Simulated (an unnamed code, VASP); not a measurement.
# FeP: VASP beside the unnamed code

Wanted: the spread between two codes on one cell, functional and k mesh. The cell is taken from a series of VASP runs on this material, whose earlier steps may have relaxed, scaled or displaced it; both programs get it as it stands.

Method: plane waves, with VASP 6.6.1 beside it; relaxation of the atoms at LDA, DFT+U, in the unnamed code.

## (1) Starting point

Symmetry: Pnma, No. 62, orthorhombic system. The conventional cell has a = 5.187 Å, b = 3.093 Å, c = 5.793 Å, α = 90.00°, β = 90.00°, γ = 90.00°. Fe has 6 P at 2.26 to 2.35 Å nearest. P has 6 Fe at 2.26 to 2.35 Å nearest. Farther neighbours are not listed.

## (2) the unnamed code: relaxation of the atoms, LDA, DFT+U

The unnamed code runs on its default PAW (the set named soft_2) files.

A relaxation sums small force errors into a geometry.

File input.yaml:

```yaml
crystal:
  lattice:
    - [5.187, 0.0, 0.0]
    - [0.0, 3.093, 0.0]
    - [0.0, 0.0, 5.793]
  atoms:
    - { symbol: Fe, position: [0.495, 0.75, 0.3], spin: 3.0 }
    - { symbol: Fe, position: [0.505, 0.25, 0.7], spin: 3.0 }
    - { symbol: Fe, position: [0.005, 0.25, 0.8], spin: 3.0 }
    - { symbol: Fe, position: [0.995, 0.75, 0.2], spin: 3.0 }
    - { symbol: P, position: [0.31, 0.75, 0.93] }
    - { symbol: P, position: [0.69, 0.25, 0.07] }
    - { symbol: P, position: [0.19, 0.25, 0.43] }
    - { symbol: P, position: [0.81, 0.75, 0.57] }
hamiltonian:
  xc: lda
  pseudopotentials: { kind: paw }
  hubbard: { sites: [{ species: Fe, l: d, u_eff: 5.3 }] }
magnetization:
  spin_polarized: true
kpoints:
  mp_grid: { grid: [8, 12, 6] }
scf:
  occupations: { method: methfessel_paxton, width: 0.15 }
relax:
  f_tol: 0.01
  max_steps: 60
output:
  forces: true
  stress: true
  write_density: true
  write_potential: true
  elf: true
  volumetric_format: npy
```

Launch:

```console
$ dft run input.yaml --threads 4 --pin off --max-ram 9216MiB --backend cpu --events-out ev --progress --plain --runs-dir out
```

Numbers of over 12 decimals in the logs are rounded to 6 here.

The program printed:

```text
Warning: output.stress: scf.convergence.dr2_threshold = 1e-7 eV (the SCF's general default) is looser than the 8e-10 eV advised for a printed stress (1e-10 eV for each atom of the cell: 8). What an SCF threshold leaves in a stress goes as its square root, and in the free energy as the threshold itself, and one threshold admits the most on a small cell: [figures from the program's tests cut] Every solve of this run an [...]
Fe: projections on atomic orbitals take those of the free atom [Ne] 3s2 3p6 3d6 4s2, of charge +0.00 (hamiltonian.pseudopotentials.projection_atoms); the dataset's partial waves leave at most 1.1e-6 of an orbital's norm unspanned inside its sphere
P: projections on atomic orbitals take those of the free atom [Ne] 3s2 3p3, of charge +0.00 (hamiltonian.pseudopotentials.projection_atoms); the dataset's partial waves leave at most 1.0e-7 of an orbital's norm unspanned inside its sphere
Engine: dft, aarch64-unknown-linux-gnu
Pseudopotentials: kind: paw
Pseudopotential: Fe, paw, valence charge 16, recommended cutoff 420 eV (normal), Fe.paw
Pseudopotential: P, paw, valence charge 5, recommended cutoff 420 eV (normal), P.paw
Functional definition: SPW92
  exchange = slater_x
  correlation = pw_c
Crystal: 8 atoms, lattice volume = 92.939 Å³
Basis set: ecut = 420 eV, 1817 PW (Γ)
Bands: 58, of which v1, the nominal top of the filled ones, is band 42 counted from 1 (41 counted from 0)
Symmetry: 8 space group operations
Space group: Pnma (ITA 62), of the structure as read, at distance tolerance 4.5e-5 Å
Magnetic group: BNS 62.441 (UNI 539), of the structure as read, at distance tolerance 4.5e-5 Å
k-points: 140 of 576
Non-local potential: Fe, projectors of the file, l = 0: 3, l = 1: 2, l = 2: 3, l = 3: 1
Non-local potential: P, projectors of the file, l = 0: 2, l = 1: 2, l = 2: 2
PAW form: soft (Blöchl's): semilocal exchange-correlation on the pseudo side does not see the compensation charge
PAW frozen core: Fe, regenerated for the run's functional, and the local potential with it (the file was generated under x = pbe(κ = 0.804, μ = 0.219515), c = pbe(β = 0.066725))
PAW frozen core: P, regenerated for the run's functional, and the local potential with it (the file was generated under x = pbe(κ = 0.804, μ = 0.219515), c = pbe(β = 0.066725))
PAW one-centre angular grid: Fe, 590 points (default); XC on 64 Gauss nodes
PAW one-centre angular grid: P, 110 points (default); XC on 64 Gauss nodes
Initial density: superposition of atomic densities (chi_scale 0.1, normalization cell)
Starting moments: Σ|m| = 12 μB on 4 of 8 sites
Initial wavefunctions: pseudopotential atomic-orbital guess
Functional: x = slater, c = lda
iter 1 solved again at ethr=1.73e-3 eV; its pass at ethr=3.10e-3 eV (dr2=1.46e0 eV) is discarded
SCF iter   1: F=—  HF=-20569.278304 eV  |F-HF|=—  |Δ(HF+E_count)|=         —  Δρ=2.82e-2 (↑2.01e-2 ↓2.82e-2)  dr2=1.45e0  dr2_m=1.95e-1  M=9.684 μB ∫|m|=11.204 μB  β_m=0.30  ethr=1.73e-3  ⟨swp⟩=1.1  Hψ=82677  notcnv=0
preconditioner: auto → Kerker (q_TF=auto, 2.683 Å⁻¹)  [metal: Δε(μ)=0.008 eV  Ē_g=9.437 eV  σ=0.150 eV  W_gap=0.03  n_scr=38 (ndim 8)  ℏωp=27.8 eV  f_vac=0.000  D(μ)=4.78/eV (n_scr^D=42)]
spin=Collinear: Kerker preconditioning applied to the charge; magnetization (m = ρ↑ − ρ↓) channel mixes plain (no charge-response kernel on spin).
SCF iter   2: F=—  HF=-20569.669980 eV  |F-HF|=—  |Δ(HF+E_count)|=   3.92e-1  Δρ=2.28e-2 (↑1.68e-2 ↓2.28e-2)  dr2=9.66e-1  dr2_m=1.18e-1  M=9.432 μB ∫|m|=11.087 μB  β_m=0.30  ethr=1.73e-3  ⟨swp⟩=2.0  Hψ=20384  notcnv=0
SCF iter   3: F=—  HF=-20569.775568 eV  |F-HF|=—  |Δ(HF+E_count)|=   1.06e-1  Δρ=1.92e-2 (↑1.17e-2 ↓1.92e-2)  dr2=6.08e-1  dr2_m=6.46e-2  M=9.687 μB ∫|m|=11.376 μB  β_m=0.30  ethr=1.15e-3  ⟨swp⟩=2.7  Hψ=28552  notcnv=0
SCF iter   4: F=—  HF=-20569.827960 eV  |F-HF|=—  |Δ(HF+E_count)|=   5.24e-2  Δρ=8.81e-3 (↑8.81e-3 ↓8.80e-3)  dr2=6.13e-2  dr2_m=4.66e-2  M=9.333 μB ∫|m|=11.152 μB  β_m=0.30  ethr=7.24e-4  ⟨swp⟩=2.0  Hψ=21333  notcnv=0  defer=1549
SCF iter   5: F=—  HF=-20569.968999 eV  |F-HF|=—  |Δ(HF+E_count)|=         —  Δρ=1.28e-2 (↑7.26e-3 ↓1.28e-2)  dr2=5.23e-2  dr2_m=7.58e-2  M=8.992 μB ∫|m|=10.938 μB  β_m=0.30  ethr=7.29e-5  ⟨swp⟩=2.5  Hψ=25534  notcnv=0  defer=1549
Mixer restart at iter 5: flushing history
SCF iter   6: F=—  HF=-20570.114330 eV  |F-HF|=—  |Δ(HF+E_count)|=   1.45e-1  Δρ=1.50e-2 (↑7.92e-3 ↓1.50e-2)  dr2=6.21e-2  dr2_m=1.02e-1  M=8.734 μB ∫|m|=10.790 μB  β_m=0.30  ethr=6.23e-5  ⟨swp⟩=1.2  Hψ=15532  notcnv=0  defer=1561
SCF iter   7: F=—  HF=-20570.252909 eV  |F-HF|=—  |Δ(HF+E_count)|=   1.39e-1  Δρ=1.79e-2 (↑8.69e-3 ↓1.79e-2)  dr2=1.01e-1  dr2_m=1.34e-1  M=8.465 μB ∫|m|=10.626 μB  β_m=0.30  ethr=6.23e-5  ⟨swp⟩=1.1  Hψ=15913  notcnv=0  defer=1566
SCF iter   8: F=—  HF=-20570.441378 eV  |F-HF|=—  |Δ(HF+E_count)|=   1.88e-1  Δρ=2.62e-2 (↑8.89e-3 ↓2.62e-2)  dr2=3.81e-1  dr2_m=1.98e-1  M=8.114 μB ∫|m|=10.385 μB  β_m=0.30  ethr=6.23e-5  ⟨swp⟩=1.5  Hψ=16115  notcnv=0  defer=1570
SCF iter   9: F=—  HF=-20570.578873 eV  |F-HF|=—  |Δ(HF+E_count)|=   1.37e-1  Δρ=2.52e-2 (↑7.99e-3 ↓2.52e-2)  dr2=3.22e-1  dr2_m=1.88e-1  M=7.923 μB ∫|m|=10.238 μB  β_m=0.30  ethr=6.23e-5  ⟨swp⟩=1.9  Hψ=19019  notcnv=0  defer=1572
[...]
preconditioner: auto → Kerker (q_TF=auto, 2.683 Å⁻¹)  [metal: Δε(μ)=0.006 eV  Ē_g=9.336 eV  σ=0.100 eV  W_gap=0.02  n_scr=38 (ndim 8)  ℏωp=27.8 eV  f_vac=0.000  D(μ)=2.85/eV (n_scr^D=16)]
spin=Collinear: Kerker preconditioning applied to the charge; magnetization (m = ρ↑ − ρ↓) channel mixes plain (no charge-response kernel on spin).
SCF iter   2: F=-20571.760257 eV  HF=-20571.760257 eV  |F-HF|=6.72e-9  |Δ(HF+E_count)|=   1.67e-9  Δρ=1.54e-6 (↑1.30e-6 ↓1.54e-6)  dr2=7.55e-9  dr2_m=9.18e-10  M=-0.000 μB ∫|m|=8.505 μB  ethr=3.32e-11  ⟨swp⟩=2.0  Hψ=35321  notcnv=0
SCF 8 converged in 2 iterations: F = -20571.760257 eV  dr2 = 7.55e-9
iter 1 solved again at ethr=8.94e-12 eV; its pass at ethr=1.19e-6 eV (dr2=7.51e-9 eV) is discarded
SCF iter   1: F=—  HF=-20571.760257 eV  |F-HF|=—  |Δ(HF+E_count)|=         —  Δρ=1.52e-6 (↑1.31e-6 ↓1.52e-6)  dr2=7.49e-9  dr2_m=9.17e-10  M=-0.000 μB ∫|m|=8.505 μB  ethr=8.94e-12  ⟨swp⟩=1.0  Hψ=90271  notcnv=0
spin=Collinear: Kerker preconditioning applied to the charge; magnetization (m = ρ↑ − ρ↓) channel mixes plain (no charge-response kernel on spin).
SCF iter   2: F=—  HF=-20571.760256 eV  |F-HF|=—  |Δ(HF+E_count)|=   6.73e-7  Δρ=5.08e-5 (↑5.08e-5 ↓4.27e-5)  dr2=9.43e-6  dr2_m=2.08e-7  M=0.000 μB ∫|m|=8.506 μB  ethr=1.19e-6  ⟨swp⟩=1.0  Hψ=57512  notcnv=0
SCF iter   3: F=—  HF=-20571.760257 eV  |F-HF|=—  |Δ(HF+E_count)|=   6.19e-7  Δρ=5.96e-6 (↑5.96e-6 ↓4.83e-6)  dr2=1.14e-7  dr2_m=4.78e-9  M=0.000 μB ∫|m|=8.505 μB  ethr=1.39e-8  ⟨swp⟩=1.0  Hψ=43680  notcnv=0
SCF iter   4: F=-20571.760257 eV  HF=-20571.760257 eV  |F-HF|=1.29e-9  |Δ(HF+E_count)|=   6.39e-8  Δρ=6.48e-7 (↑6.48e-7 ↓4.41e-7)  dr2=1.38e-9  dr2_m=1.66e-11  M=-0.000 μB ∫|m|=8.505 μB  ethr=1.19e-10  ⟨swp⟩=1.0  Hψ=43680  notcnv=0
WARN: a single-point calculation of the run's input, under the relaxation's own `scf.mixing.negative_modes` where the relaxation goes by `scf.lower_state_search: light` itself or types `scf.max_iter`, was made at the relaxed geometry, from the atoms, in 83 SCF iterations in all. It converged +0.0 meV from the relaxation's final energy, with moments (-1.88, -1.88, 1.88, 1.88, 0.02, 0.02, -0.02, -0.02 Bohr magnetons, atom by atom), which does not count as lower, and the relaxation's result stands. No further magnetic order was relaxed to its end, and one can end lower (see `relax.adjacent_minimum`). [rest of the remark cut]
SCF converged after 7 iterations
Stability not checked: this state was not tested for a lower state beside it, because cold or Methfessel-Paxton smearing, or corrected tetrahedra, fill the levels in a way that the test cannot read (fill_not_monotonic; see scf.lower_state_search)
Magnetization: -0.0000 μB (42.0000 up, 42.0000 down)
Absolute magnetization: 8.4900 μB (∫|ρ↑−ρ↓|, with the PAW one-centre terms)
Spin contamination: 3.7265 ħ² per cell (⟨S²⟩ above its minimum at these occupations)
Per-site moments (μB) at R_I (Å): [(-1.875143, 0.931523), (-1.875143, 0.931523), (1.875132, 0.931521), (1.875132, 0.931521), (0.022864, 0.931521), (0.022864, 0.931521), (-0.022863, 0.931523), (-0.022863, 0.931523)]
Free energy (F): -20571.713496 eV
Harris-Foulkes:  -20571.713496 eV  (|F-HF|=4.47e-8)
Internal energy: -20571.713277 eV  (E = F + TS)
E sigma→0 (E₀):  -20571.713442 eV
Entropy (-TS):   -0.000219 eV (-0.027 meV/atom)
Fermi energy:    16.128974 eV
--- Per-component energies (eV) ---
  E_band       = -853.907053
  E_kinetic    = 1724.190797
  E_local      = -10641.065409  (includes V_loc(G=0)·N_el)
  E_nonlocal   = 1037.593810
  E_hartree    = 4587.597850
  E_xc         = -725.666623
  E_vxc        = -866.257802  (∫ρ·V_xc dr)
  E_hubbard    = 13.948800  (on-site DFT+U / exact-exchange correction)
  E_vhub       = -46.406567  (the Hubbard potential's part of the band-sum identity)
  E_paw        = -7389.569570  (= ΣΔE_a)
  E_vpaw       = -1237.167434  (= ΣTr[D̂ρ^β])
  E_aug_tail   = 0.003459  (compensation charges beyond the density's cutoff)
  E_ewald      = -9180.821939
  E_core_change = 2.075549  (= ΣΔE_core)
  E_smearing   = -0.000219  (= −TS)
  E_closure    = -0.000000  (closes the sum)
  Σ components = -20571.713496   (vs F -20571.713496, Δ=0.00e0)
--- Forces (eV/Å), atoms counted from 1 ---
  atom   1  Fe     0.00097468     0.00000000     0.00013320
  atom   2  Fe    -0.00097468     0.00000000    -0.00013320
  atom   3  Fe    -0.00100881     0.00000000     0.00014564
  atom   4  Fe     0.00100881     0.00000000    -0.00014564
  atom   5  P      0.00011485     0.00000000    -0.00209287
  atom   6  P     -0.00011485     0.00000000     0.00209287
  atom   7  P     -0.00014821     0.00000000    -0.00206308
  atom   8  P      0.00014821     0.00000000     0.00206308
  max |Σ_I F_I| component: 4.34e-19 eV/Å
--- Stress (GPa, compression-positive) ---
        3.728828       0.000000       0.000134
        0.000000       3.408679       0.000000
        0.000125       0.000000       3.455111
  P = ⅓ Tr σ = 3.5309 GPa (35.309 kbar)
--- Band table (eV; the first three rows and the last of 364) ---
  k-point 0 ↑: bands = [... 38 lower, 15.0000, 15.0921, 15.5511, 15.6277, 15.6446, 17.3124, 17.9282, 18.4970, ... 12 higher]
  k-point 1 ↑: bands = [... 38 lower, 14.8744, 14.9858, 15.0448, 15.7887, 16.0046, 17.3749, 17.8228, 18.4994, ... 12 higher]
  k-point 2 ↑: bands = [... 38 lower, 14.5698, 14.8297, 14.9598, 16.0752, 16.3457, 17.3437, 17.7463, 18.0303, ... 12 higher]
  k-point 181 ↓: bands = [... 38 lower, 13.9707, 13.9707, 15.6579, 15.6579, 17.4497, 17.4497, 18.2953, 18.2953, ... 12 higher]
--- Relaxed structure (10 steps of the walk, 10 accepted, 0 SCFs on fresh bases) ---
  F+E_penalty+E_count = -20571.71349641 eV   max|allowed force component| = 2.093e-3 eV/Å
  atoms:
    - { symbol: Fe, position: [0.497816, 0.75, 0.301993] }
    - { symbol: Fe, position: [0.502184, 0.25, 0.698007] }
    - { symbol: Fe, position: [0.0021841, 0.25, 0.801993] }
    - { symbol: Fe, position: [0.997816, 0.75, 0.198007] }
    - { symbol: P, position: [0.310367, 0.75, 0.926637] }
    - { symbol: P, position: [0.689633, 0.25, 0.073363] }
    - { symbol: P, position: [0.189634, 0.25, 0.426636] }
    - { symbol: P, position: [0.810366, 0.75, 0.573364] }
```

The job ended after 77 min (4 threads of Arm Neoverse N1, shared host; peak memory 6.2 GiB).

(Part 1 of 2 ends here.)

[Lines on the potential files, build, host, timing and source positions are cut from VASP's logs without a mark.]

[Logs are printed without paths, hosts, clocks, repeated set-up lines and the standing remarks that a program may print on its own settings, such as how far it seeks lower states.]

[Hosts, paths, dates, database ids (printed as entryN), source tags and the programs' standing remarks are cut or masked in the printed files.]
